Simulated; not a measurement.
Free-standing sheet of MgO (a trial structure of the honeycomb type), cell area 9.398 Å²:

```
Mg O
1.0
     3.29422    0.00000    0.00000
    -1.64711    2.85288    0.00000
     0.00000    0.00000   28.00000
Mg O
1 1
Direct
  0.33333 0.66667 0.50000
  0.66667 0.33333 0.50000
```

The calculation used DFT PBE+D3(BJ), scalar-relativistic, plane waves, PAW. Settings: cutoff 420 eV, Γ-centred mesh 12×12×1 on the computed 2-atom cell, Gaussian smearing of 0.02 eV; no spin polarisation. No periodic images along c.

In an external field along +c, atoms held, its energy changes by -2.489 meV a cell at +0.2 V/Å and by -2.489 meV at −0.2 V/Å.

Question: What dipole and polarisability along c does the sheet have?

Answer: ΔE = −pF − αF²/2. The odd part gives p = −[ΔE(+F) − ΔE(−F)]/(2F) = 0.0000 e·Å a cell (none within the accuracy). The even part gives α = −[ΔE(+F) + ΔE(−F)]/F² = 0.1244 e·Å²/V.

Question: What thickness does that polarisability stand for?

Answer: α/(ε0·A) = 0.1244 × 180.95/9.398 = 2.40 Å. For a slab of thickness t and dielectric constant ε this equals t(1 − 1/ε), so it is the thickness over which the sheet would screen the field wholly.

Question: Predict the energy change at +0.35 V/Å.

Answer: −p·0.35 − α·0.35²/2 = -7.62 meV; the calculation gives -7.63 meV, so the response is still linear.

Wall times with 2 atoms in the input: PBE+D3(BJ) single point (3 runs), 32 to 38 s each; PBE+D3(BJ) cell relaxation, 45 s. They ran on one thread of Intel Xeon at 2.5 GHz (Skylake/Cascade Lake). The times give a sense of scale, and aren't a controlled comparison. The hosts were shared, so the times are rough. The program was a development build.
